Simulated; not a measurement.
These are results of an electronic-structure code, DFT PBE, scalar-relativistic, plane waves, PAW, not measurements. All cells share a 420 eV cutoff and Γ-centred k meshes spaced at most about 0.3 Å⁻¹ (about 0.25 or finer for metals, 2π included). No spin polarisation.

Temperature and zero-point effects are left out.

Compare these two cells of BaAg2F6, each relaxed at this level.

1.

```
CELL_PARAMETERS angstrom
6.08647 0.00000 0.00000
3.01577 5.34547 0.00000
3.03731 1.67818 5.09778
ATOMIC_POSITIONS crystal
Ba 0.49149 0.47964 0.52025
Ag 0.24847 0.25132 0.24988
Ag 0.75224 0.74966 0.74856
F 0.54201 0.06107 0.42907
F 0.92663 0.46371 0.10140
F 0.46942 0.55732 0.92611
F 0.49006 0.04471 0.95160
F 0.06007 0.91644 0.54643
F 0.01962 0.47614 0.52671
```

2.

```
CELL_PARAMETERS angstrom
0.00000 4.35123 4.35123
4.35123 0.00000 4.35123
4.35123 4.35123 0.00000
ATOMIC_POSITIONS crystal
Ba 0.50000 0.50000 0.50000
Ag 0.75000 0.75000 0.75000
Ag 0.25000 0.25000 0.25000
F 0.00000 0.00000 0.50000
F 0.50000 0.50000 0.00000
F 0.00000 0.50000 0.00000
F 0.50000 0.00000 0.00000
F 0.50000 0.00000 0.50000
F 0.00000 0.50000 0.50000
```

Question: Which form is favoured at zero pressure, and by what margin per atom?

Answer: Cell 1 is lower, by 24 meV/atom. Cell 1 has space group P1 (No. 1), 18.4 Å³/atom and no gap on its mesh; cell 2 has space group Fm-3m (No. 225), 18.3 Å³/atom and no gap. Counting F atoms around Ag and Ba (those within 1.25 times the shortest such distance or 1.15 times the sum of covalent radii, 1.27 where that leaves under three; a plus sign parts nearer from farther groups), cell 1 has Ba 6+1, Ag 6 and cell 2 has Ba 12, Ag 6. Origin: cell 1, invented, then shaken at random and relaxed again; cell 2, invented. Shaken at random and relaxed again, cell 2 falls into cell 1, 24 meV/atom lower, so it is a saddle point or a shallow minimum.

The k mesh leaves some 4 meV/atom of noise in the energy of each metallic cell. A magnetic state wasn't ruled out in cells without spin, among them P1, Fm-3m. Cells without such a test can be saddle points.
